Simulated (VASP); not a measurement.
**VASP 6.6.1 run: CaF2**

INCAR

```
EDIFF = 1E-7
LCHARG = .FALSE.
ISMEAR = -1
ISIF = 2
GGA = PE
NELM = 82
SIGMA = 0.02
IVDW = 12
LREAL = .FALSE.
LWAVE = .FALSE.
PREC = Accurate
LASPH = .FALSE.
IBRION = -1
NSW = 0
NBANDS = 19
ENCUT = 520
```

KPOINTS

```
KPOINTS created by Atomic Simulation Environment
0
Gamma
8 8 8
0 0 0
```

POSCAR

```
Ca F
 1.0000000000000000
    -0.1036589739000000    2.6975217891000001    2.6975217891000001
     2.6975217891000001   -0.1036589739000000    2.6975217891000001
     2.6975217891000001    2.6975217891000001   -0.1036589739000000
 Ca  F
   1   2
Cartesian
  0.0000000000000000 -0.0000000000000000  0.0000000000000000
  1.3377056896011803  1.3377056896011803  1.3377056896011805
  3.9536789146988198  3.9536789146988198  3.9536789146988198
```

The recommended PBE PAW datasets give the neutral cell 24 valence electrons.

Command

```
mpirun -np 1 vasp_std
```

OSZICAR

```
N       E                     dE             d eps       ncg     rms          rms(c)
DAV:   1     0.210498358458E+03    0.21050E+03   -0.13620E+04  2470   0.128E+03
DAV:   2    -0.791498765003E+01   -0.21841E+03   -0.21212E+03  2962   0.345E+02
DAV:   3    -0.182637119867E+02   -0.10349E+02   -0.10306E+02  2809   0.791E+01
DAV:   4    -0.186266486259E+02   -0.36294E+00   -0.36214E+00  3852   0.116E+01
DAV:   5    -0.186292637405E+02   -0.26151E-02   -0.26149E-02  2769   0.113E+00    0.802E+00
DAV:   6    -0.172983830532E+02    0.13309E+01   -0.55595E+00  2659   0.161E+01    0.302E+00
DAV:   7    -0.172980840388E+02    0.29901E-03   -0.11800E-01  2854   0.339E+00    0.173E+00
DAV:   8    -0.173178735481E+02   -0.19790E-01   -0.41542E-02  2671   0.218E+00    0.226E-01
DAV:   9    -0.173201062822E+02   -0.22327E-02   -0.74330E-03  2917   0.639E-01    0.129E-01
DAV:  10    -0.173210117007E+02   -0.90542E-03   -0.18743E-03  2602   0.342E-01    0.242E-02
DAV:  11    -0.173210227865E+02   -0.11086E-04   -0.13758E-04  2885   0.953E-02    0.135E-02
DAV:  12    -0.173210241193E+02   -0.13329E-05   -0.18245E-05  3053   0.437E-02    0.299E-03
DAV:  13    -0.173210238201E+02    0.29926E-06   -0.17307E-06  2844   0.133E-02    0.258E-03
DAV:  14    -0.173210240715E+02   -0.25140E-06   -0.73155E-07  2611   0.620E-03    0.179E-04
DAV:  15    -0.173210241070E+02   -0.35555E-07   -0.81677E-09  2005   0.104E-03
   1 F= -.17781824E+02 E0= -.17781824E+02  d E =-.948425E-11
```

From OUTCAR

```
k-points           NKPTS =     65   k-points in BZ     NKDIM =     65   number of bands    NBANDS=     19

   NELECT =      24.0000    total number of electrons

   dimension x,y,z NGX =    28 NGY =   28 NGZ =   28
   dimension x,y,z NGXF=    56 NGYF=   56 NGZF=   56

  energy-cutoff  :      520.00
  volume of cell :       41.52
      direct lattice vectors                 reciprocal lattice vectors
    -0.103658974  2.697521789  2.697521789    -0.174999392  0.181992922  0.181992922
     2.697521789 -0.103658974  2.697521789     0.181992922 -0.174999392  0.181992922
     2.697521789  2.697521789 -0.103658974     0.181992922  0.181992922 -0.174999392

 k-points in reciprocal lattice and weights: KPOINTS created by Atomic Simulation Env
   0.00000000  0.00000000  0.00000000       0.002
   0.12500000  0.00000000  0.00000000       0.012
   0.25000000  0.00000000  0.00000000       0.012
   0.37500000  0.00000000  0.00000000       0.012
   0.50000000  0.00000000  0.00000000       0.006
   0.12500000  0.12500000  0.00000000       0.012
   0.25000000  0.12500000  0.00000000       0.023
   0.37500000  0.12500000 -0.00000000       0.023
   ...

 E-fermi :  -0.6589

 k-point     1 :       0.0000    0.0000    0.0000
  band No.  band energies     occupation
      1     -37.1889      2.00000
      2     -20.9570      2.00000
      3     -20.2375      2.00000
      4     -18.1299      2.00000
      5     -18.1299      2.00000
      6     -18.1001      2.00000
      7      -3.1490      2.00000
      8      -3.1490      2.00000
      9      -3.0504      2.00000
     10      -1.3646      2.00000
     11      -1.3010      2.00000
     12      -1.3010      2.00000
     13       6.0941      0.00000
     14       8.0181      0.00000
     15       8.0181      0.00000
     16       9.9134      0.00000
     17       9.9134      0.00000
     18      10.1641      0.00000
     19      15.3256      0.00000

 k-point     2 :       0.1250    0.0000    0.0000
  band No.  band energies     occupation
      1     -37.1847      2.00000
      2     -20.9920      2.00000
      3     -20.2758      2.00000
      4     -18.1342      2.00000
      5     -18.1176      2.00000
      6     -18.0526      2.00000
      7      -3.0775      2.00000
      8      -3.0350      2.00000
      9      -2.9848      2.00000
     10      -1.4884      2.00000
     11      -1.4114      2.00000
     12      -1.3750      2.00000
     13       6.4845      0.00000
     14       8.0223      0.00000
     15       8.0734      0.00000
     16       9.7780      0.00000
     17       9.8650      0.00000
     18      10.1170      0.00000
     19      14.7439      0.00000

 k-point     3 :       0.2500    0.0000    0.0000
  band No.  band energies     occupation
      1     -37.1747      2.00000
      2     -21.0541      2.00000
      3     -20.3921      2.00000
      4     -18.1446      2.00000
      5     -18.1362      2.00000
      6     -17.8873      2.00000
      7      -2.8844      2.00000
      8      -2.8434      2.00000
      9      -2.7356      2.00000
     10      -1.8519      2.00000
     11      -1.5701      2.00000
     12      -1.5678      2.00000
     13       7.3857      0.00000
     14       8.0347      0.00000
     15       8.2026      0.00000
     16       9.5381      0.00000
     17       9.7503      0.00000
     18      10.0286      0.00000
     19      13.5596      0.00000

 ...

  Total      -0.21206    -0.21206    -0.21206     0.31734     0.31734     0.31734
  in kB      -8.18313    -8.18313    -8.18313    12.24587    12.24587    12.24587
  external pressure =       -8.18 kB  Pullay stress =        0.00 kB

 POSITION                                       TOTAL-FORCE (eV/Angst)
 -----------------------------------------------------------------------------------
      0.00000      0.00000      0.00000         0.000000      0.000000     -0.000000
      1.33771      1.33771      1.33771         0.010389      0.010389      0.010389
      3.95368      3.95368      3.95368        -0.010389     -0.010389     -0.010389
 -----------------------------------------------------------------------------------
    total drift:                               -0.000000      0.000000     -0.000000

  FREE ENERGIE OF THE ION-ELECTRON SYSTEM (eV)
  ---------------------------------------------------
  free  energy   TOTEN  =       -17.7818241756 eV

  energy  without entropy=      -17.7818241755  energy(sigma->0) =      -17.78182418
```

It converged. Results: gap between bands v and c on the k mesh 7.17 eV; least direct gap on the k mesh 7.40 eV; pressure -0.8 GPa; largest force 0.02 eV/Å. Band v is the last that the valence electrons fill when counted band by band, and c is the next.

On sound settings PBE gives a gap of 7.17 eV on its mesh and a pressure of 1.0 GPa for the intended cell.

The run took about 42 s on one core of a shared host (Intel Xeon Platinum 8488C) and held 0.19 GiB at most.
